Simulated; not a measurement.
# Relaxing GaSi3

Theory: DFT PBE, scalar-relativistic, plane waves, PAW. Cutoff 420 eV, Γ-centred k mesh, Gaussian smearing, no spin polarisation in the final step.

The start puts GaSi3 on the ReO3 structure type (Pm-3m, No. 221), with Ga in place of Re, Si in place of O, at a guessed volume.

```yaml
crystal:
  lattice:
    - [4.28411, 0.00000, 0.00000]
    - [0.00000, 4.28411, 0.00000]
    - [0.00000, 0.00000, 4.28411]
  atoms:
    - { symbol: Ga, position: [0.00000, 0.00000, 0.00000] }
    - { symbol: Si, position: [0.50000, 0.00000, 0.00000] }
    - { symbol: Si, position: [0.00000, 0.50000, 0.00000] }
    - { symbol: Si, position: [0.00000, 0.00000, 0.50000] }
```

Cell and atoms relax at zero pressure; the relaxation can't lower the symmetry of the start. After a coarse first stage the cell is made exact in the group found at 0.06 Å.

The zero of energy is the elements' standard structures at the same level; no fitted shifts are applied.

(1) Which crystal results?

(2) What are its volume, energy, density and gap?

## Answers

(1) It keeps Pm-3m (No. 221). The result has the ReO3 structure. Conventional cell: a = 4.852 Å. Ga has 6 Si at 2.43 Å; Si is coordinated by 2 Ga at 2.43 Å.

```xyz
4
Lattice="4.8524 0.0000 0.0000 0.0000 4.8524 0.0000 0.0000 0.0000 4.8524" Properties=species:S:1:pos:R:3 pbc="T T T"
Ga    0.0000    0.0000    0.0000
Si    2.4262    0.0000    0.0000
Si    0.0000    2.4262    0.0000
Si    0.0000    0.0000    2.4262
```

(2) The volume per atom is 28.56 Å³, the density is 2.24 g/cm³ and the energy over the elements is 1.39 eV/atom. The gap on the 10×10×10 mesh is 0 eV (a metal).

The final run used a 10×10×10 mesh on its 4-atom cell and 0.10 eV smearing. The k mesh leaves about 4 meV/atom of noise in metals. Symmetry constrained the relaxation, so the result can be a saddle point. The steps took about 50 core-seconds in all.

Cost: 3 runs of about 0.82 core-minutes in all, on Arm Neoverse V1 (shared hosts).